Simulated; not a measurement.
Method: DFT PBE, scalar-relativistic, plane waves, PAW. Settings: cutoff 420 eV, Γ-centred meshes spaced at most about 0.3 Å⁻¹, and about 0.25 Å⁻¹ or finer for metals (2π included), Gaussian smearing. No spin polarisation.

Temperature and zero-point effects are left out.

Two relaxed structures of Zr₄Ge₃Ir:

A.

```
CELL_PARAMETERS angstrom
5.43726 0.00000 0.00000
0.00000 3.94540 0.00000
-0.04251 0.00000 7.17424
ATOMIC_POSITIONS crystal
Zr 0.86794 0.50000 0.83210
Zr 0.11812 0.00000 0.17300
Zr 0.37389 0.00000 0.68125
Zr 0.63296 0.50000 0.31113
Ge 0.15613 0.50000 0.45248
Ge 0.85010 0.00000 0.54962
Ge 0.35298 0.50000 0.95728
Ir 0.64788 0.00000 0.04314
```

B.

```
CELL_PARAMETERS angstrom
-3.30294 3.30294 6.83138
3.30294 -3.30294 6.83138
3.30294 3.30294 -6.83138
ATOMIC_POSITIONS crystal
Zr 0.50684 0.00684 0.82156
Zr 0.00684 0.18529 0.50000
Zr 0.31471 0.49316 0.50000
Zr 0.81471 0.31471 0.82156
Zr 0.68529 0.50684 0.50000
Zr 0.99316 0.81471 0.50000
Zr 0.49316 0.99316 0.17844
Zr 0.18529 0.68529 0.17844
Ge 0.85817 0.35817 0.21633
Ge 0.14183 0.64183 0.78367
Ge 0.35817 0.14183 0.50000
Ge 0.64183 0.85817 0.50000
Ge 0.75000 0.75000 0.00000
Ge 0.25000 0.25000 0.00000
Ir 0.00000 0.00000 0.00000
Ir 0.50000 0.50000 0.00000
```

Task: Which form is favoured at zero pressure, and by what margin per atom?

Result: They are level within the accuracy (2 meV/atom apart, with A the lower in these runs). A has space group Pm (No. 6), 19.2 Å³/atom and no gap on its mesh; B has space group I4/mcm (No. 140), 18.6 Å³/atom and no gap. Counting Ge atoms around Ir and Zr (those within 1.25 times the shortest such distance or 1.15 times the sum of covalent radii, 1.27 where that leaves under three; a plus sign parts nearer from farther groups; a slash parts the counts of unlike sites), A has Zr 4+1/5/6, Ir 2 and B has Zr 5, Ir 4. In A, around Zr on its first site lie 2 Ir at 2.76 Å, 4 Ge at 2.78–2.95 Å and 1 Ge at 3.15 Å; around Ge on its first site lie 2 Ge at 2.68 Å, 5 Zr at 2.79–2.82 Å and 2 Zr at 3.01–3.15 Å; Ir has 2 Ge at 2.61 Å, 5 Zr at 2.72–2.76 Å and 2 Zr at 2.99–3.03 Å; 5 more sites not described. In B, around Zr lie 5 Ge at 2.80–2.90 Å, 2 Zr at 3.00–3.11 Å, 2 Ir at 3.25 Å and 6 Zr at 3.38–3.51 Å; Ge on a site of symmetry m2m has 2 Ir at 2.54 Å, 1 Ge at 2.65 Å and 6 Zr at 2.80–2.90 Å; around Ir lie 4 Ge at 2.54 Å, 8 Zr at 3.25 Å and 2 Ge at 3.42 Å; 1 more site not described. Both come from invented guesses.

For metals, differences of a few meV/atom aren't resolved. Spin–orbit coupling, which can matter for Ir, is left out. Cells relaxed within their symmetry can be saddle points.
